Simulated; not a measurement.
input.yaml

```yaml
crystal:
  lattice:
    - [0.0, 2.0338793529, 2.0338793529]
    - [2.0338793529, 0.0, 2.0338793529]
    - [2.0338793529, 2.0338793529, 0.0]
  atoms:
    - { symbol: Nb, position: [0.0, 0.0, 0.0] }
hamiltonian:
  xc: rpbe
  pseudopotentials:
    kind: paw
    paw:
      Nb: "pseudopotentials/Nb.paw"
basis:
  ecutwfc: 420
  fft_grid_basis: typed
kpoints:
  mp_grid: { grid: [21, 21, 21], shift: [0, 0, 0] }
magnetization:
  spin_polarized: false
scf:
  occupations: { method: fermi_dirac, width: 0.1 }
output:
  stress: true
```

Terminal output

```
Engine: dft, aarch64-unknown-linux-gnu
Pseudopotentials: kind: paw
Pseudopotential: Nb, paw, valence charge 13, recommended cutoff 420 eV (normal) 
Functional definition: RPBE
  parameter kappa = 0.804
  parameter beta = 0.06672455060314922
  exchange = rpbe_x(kappa = kappa, mu = beta*pi^2/3)
  correlation = pbe_c(beta = beta)
Crystal: 1 atoms, lattice volume = 16.827 Å³
Basis set: ecut = 420 eV, 331 PW (Γ)
Bands: 11, of which v1, the nominal top of the filled ones, is band 7 counted from 1 (6 counted from 0)
Symmetry: 48 space group operations
Space group: Fm-3m (ITA 225), of the structure as read, at distance tolerance 2.6e-5 Å
k-points: 286 of 9261
Non-local potential: Nb, projectors of the file, l = 0: 3, l = 1: 2, l = 2: 2, l = 3: 1
PAW form: soft (Blöchl's): semilocal exchange-correlation on the pseudo side does not see the compensation charge
PAW frozen core: Nb, regenerated for the run's functional, and the local potential with it (the file was generated under x = pbe(κ = 0.804, μ = 0.2195149727645171), c = pbe(β = 0.06672455060314922))
PAW one-centre angular grid: Nb, 590 points (default); XC on 64 Gauss nodes
Initial density: superposition of atomic densities (neutral atoms: chi_scale 0, normalization atom), corrected by the library's trained network
Initial wavefunctions: pseudopotential atomic-orbital guess
Functional: x = rpbe, c = pbe(β = 0.06672455060314922)
SCF iter   1: F=—  HF=-4558.731885 eV  |F-HF|=—  |Δ(HF+E_count)|=         —  Δρ=4.32e-3  dr2=9.46e-4  ethr=1.77e-3  ⟨swp⟩=5.0  Hψ=18421  notcnv=0
SCF iter   2: F=—  HF=-4558.732120 eV  |F-HF|=—  |Δ(HF+E_count)|=   2.35e-4  Δρ=2.15e-3  dr2=2.29e-4  ethr=7.27e-6  ⟨swp⟩=1.8  Hψ=5987  notcnv=0
SCF iter   3: F=—  HF=-4558.732242 eV  |F-HF|=—  |Δ(HF+E_count)|=   1.22e-4  Δρ=1.11e-4  dr2=6.60e-7  ethr=1.76e-6  ⟨swp⟩=2.0  Hψ=3690  notcnv=0
SCF iter   4: F=—  HF=-4558.732242 eV  |F-HF|=—  |Δ(HF+E_count)|=   7.98e-8  Δρ=2.07e-5  dr2=4.87e-8  ethr=5.08e-9  ⟨swp⟩=2.0  Hψ=5039  notcnv=0
iter 5 did not close the SCF: its close was put off for the readings that it lacked (scf_convergence_deferred on its scf_iter line)
SCF iter   5: F=-4558.732242 eV  HF=-4558.732242 eV  |F-HF|=3.90e-9  |Δ(HF+E_count)|=   6.93e-9  Δρ=7.85e-6  dr2=6.30e-9  ethr=3.75e-10  ⟨swp⟩=2.1  Hψ=4714  notcnv=0
SCF iter   6: F=-4558.732242 eV  HF=-4558.732242 eV  |F-HF|=1.34e-10  |Δ(HF+E_count)|=   1.74e-9  Δρ=1.60e-6  dr2=2.70e-10  ethr=4.84e-11  ⟨swp⟩=1.1  Hψ=9577  notcnv=0
SCF 1 converged in 6 iterations: F = -4558.732242 eV  dr2 = 2.70e-10
SCF converged after 6 iterations
Free energy (F): -4558.732242 eV
Harris-Foulkes:  -4558.732242 eV  (|F-HF|=1.34e-10)
Internal energy: -4558.685230 eV  (E = F + TS)
E sigma→0 (E₀):  -4558.708736 eV
Entropy (-TS):   -0.047012 eV (-47.012 meV/atom)
Fermi energy:    19.717891 eV
--- Per-component energies (eV) ---
  E_band       = -47.001470
  E_kinetic    = 398.762757
  E_local      = -652.690520  (includes V_loc(G=0)·N_el)
  E_nonlocal   = 119.378259
  E_hartree    = 204.814608
  E_xc         = -177.101900
  E_vxc        = -214.736239  (∫ρ·V_xc dr)
  E_paw        = -3080.313705  (= ΣΔE_a)
  E_vpaw       = -107.345350  (= ΣTr[D̂ρ^β])
  E_aug_tail   = 0.000006  (compensation charges beyond the density's cutoff)
  E_ewald      = -1371.448807
  E_core_change = -0.085928  (= ΣΔE_core)
  E_smearing   = -0.047012  (= −TS)
  E_closure    = -0.000000  (closes the sum)
  Σ components = -4558.732242   (vs F -4558.732242, Δ=0.00e0)
--- Stress (GPa, compression-positive) ---
       24.874615      -0.000000       0.000000
       -0.000000      24.874615       0.000000
       -0.000000       0.000000      24.874615
  P = ⅓ Tr σ = 24.8746 GPa (248.746 kbar)
```

The RPBE equation of state behind this took 1.6 s of wall time on 2 threads (processor not recorded). The program was a development build.
